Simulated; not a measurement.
The calculation used DFT PBE, scalar-relativistic, plane waves, PAW. Cutoff 420 eV, Γ-centred meshes of about 0.25 Å⁻¹ or finer for metals and 0.3 Å⁻¹ for insulators (2π included), Gaussian smearing. No spin polarisation.

All energies are static (0 K, no zero-point motion).

Two forms of ZnSn2N2 were relaxed alike.

A.

Space group Ibam (No. 72). a = 6.220 Å, b = 9.556 Å, c = 5.900 Å, α = 90.00°, β = 90.00°, γ = 90.00°
| atom | site | symmetry | x | y | z |
| --- | --- | --- | --- | --- | --- |
| Zn | 4a | 222 | 0.0000 | 0.0000 | 0.2500 |
| Sn | 8j | ..m | 0.0527 | 0.6602 | 0.0000 |
| N | 8j | ..m | 0.1083 | 0.8631 | 0.5000 |

B.

Space group R-3m:H (No. 166). a = 3.264 Å, b = 3.264 Å, c = 28.727 Å, α = 90.00°, β = 90.00°, γ = 120.00°
```csv
atom,site,symmetry,x,y,z
Zn,3a,-3m,0.0000,0.0000,0.0000
Sn,6c,3m,0.0000,0.0000,0.7576
N,6c,3m,0.6667,0.3333,0.7127
```

Question: Which form is favoured at zero pressure, and by what margin per atom?

Answer: A is lower, by 39 meV/atom. A has space group Ibam (No. 72), 17.5 Å³/atom and no gap on its mesh; B has space group R-3m (No. 166), 17.7 Å³/atom and a gap of 0.51 eV. Counting N atoms around Sn and Zn (those within 1.25 times the shortest such distance or 1.15 times the sum of covalent radii, 1.27 where that leaves under three; the shortest distance is added where it exceeds 1.18 times the sum of covalent radii), A has Zn 4, Sn 2 and B has Zn 6 from 2.3 Å, Sn 3. Even the lower one lies +0.32 eV/atom against the reference forms of the elements (uncorrected), so neither is stable at this level. Both come from trial cells of a structure search, whose lowest cell (R-3m, 19.2 Å³/atom) lies 83 meV/atom below the lower of the two.

Weakly bound directions are ill-defined at this level, which has no dispersion term (R-3m), and this can change margins and order among such cells. Kohn–Sham gaps at this level usually fall short of measured ones. The zero gap of Ibam may come from the functional, which often closes small gaps. With atoms moved at random, A came back. B had no clear such test and can be a saddle point. Some structure types and database cells were kept out of the candidates from the start, so a known form may be missing.

Cost: 3 of the runs behind this (PBE cell relaxation; inputs of 5 to 10 atoms) took 28 s to 2.7 min of wall time each, on one thread of Intel Xeon 6975P-C (Granite Rapids). Launch command: `dft run input.yaml --threads 1 --pin off --max-ram 2560MiB --backend cpu --events-out ev --progress --plain --runs-dir out`. The hosts were shared, and the program was a development build.
